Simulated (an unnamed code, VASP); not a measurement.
NiSb: VASP beside the unnamed code

The input INCAR:

```
  PREC = Accurate
  ENCUT = 600
  EDIFF = 1E-6
  ISMEAR = -1
  SIGMA = 0.0834
  LREAL = False
  LASPH = True
  NELM = 100
  ALGO = Normal
  ISIF = 3
  LWAVE = False
  LCHARG = False
  GGA = PS
  IBRION = 2
  NSW = 60
  EDIFFG = -0.01
```

File KPOINTS:

```
regular mesh
0
Gamma
  5 5 5
```

The input POSCAR:

```
NiSb
1.0
    0.0000000000      2.9884500800      2.9884500800
    2.9884500800      0.0000000000      2.9884500800
    2.9884500800      2.9884500800      0.0000000000
Ni Sb
1 1
Direct
    0.7500000000      0.7500000000      0.7500000000
    0.0000000000      0.0000000000      0.0000000000
```

Input for the unnamed code:

```yaml
crystal:
  lattice:
    - [0.0, 2.98845008, 2.98845008]
    - [2.98845008, 0.0, 2.98845008]
    - [2.98845008, 2.98845008, 0.0]
  atoms:
    - { symbol: Ni, position: [0.75, 0.75, 0.75] }
    - { symbol: Sb, position: [0.0, 0.0, 0.0] }
  symmetry: { tolerance: 0.0003 }
kpoints:
  mp_grid: { grid: [5, 5, 5], shift: [0, 0, 0] }
magnetization:
  spin_polarized: false
scf:
  occupations: { method: fermi_dirac, width: 0.0834 }
hamiltonian:
  pseudopotentials: { kind: paw }
  xc: pbesol
basis:
  ecutwfc: 420
output:
  forces: true
  stress: true
  eigenvalues: true
  write_density: true
  write_potential: true
  elf: true
  volumetric_format: npy
relax:
  max_steps: 40
  cell: {}
```

The cell was built by a generator and needn't be a form met in nature.

Alike in both runs: task relaxation of cell and atoms; functional PBEsol; k mesh 5 × 5 × 5; occupations fermi-dirac, width 0.0834 eV; no spin polarisation.

```csv
,VASP,unnamed code
version,VASP 6.6.1,unnamed code
potentials or method,"VASP PAW PBE potentials, release 64 (Ni, Sb)",PAW plane waves
plane-wave cutoff (eV),600,420
valence electrons in the cell,15,33
```

The unnamed code gave:

* gap on the k mesh at the Fermi level, each at its own relaxed structure (eV): none
* relaxed volume (Å³/atom): 22.28
* relaxed cell length with the largest relative difference (Å): 3.979
* energy change over the relaxation (meV/atom): -162

Estimate VASP's values.

gap on the k mesh at the Fermi level, each at its own relaxed structure (eV): none; relaxed volume (Å³/atom): 22.28; relaxed cell length with the largest relative difference (Å): 3.980; energy change over the relaxation (meV/atom): -162.

A gap of «none» marks a metal or a gap that the smearing closes. The two sets of potentials don't hold the same shells in valence.

Caveats: the k mesh is coarse (spacing up to 0.36 Å⁻¹), so the values aren't converged; the volume moved by over 15 %; the PAW data sets were made with another functional, which shifts forces and pressure a little (VASP). Spin-orbit coupling is left out, which matters for the levels of Sb. Spin polarisation is off, so any magnetic state and its effect on volume and gap are missing.

How long it took:

- unnamed code: 9.7 s of wall time on 1 thread of an Intel Xeon Platinum 8559C (Emerald Rapids), started by `dft run input.yaml --threads 1 --pin off --max-ram 2560MiB --backend cpu --events-out ev --progress --plain --runs-dir out`.

Each time is that of a single run on a host shared with other jobs, which can slow it. The unnamed code's time covers its whole relaxation, of 6 steps. The unnamed code was a development build.
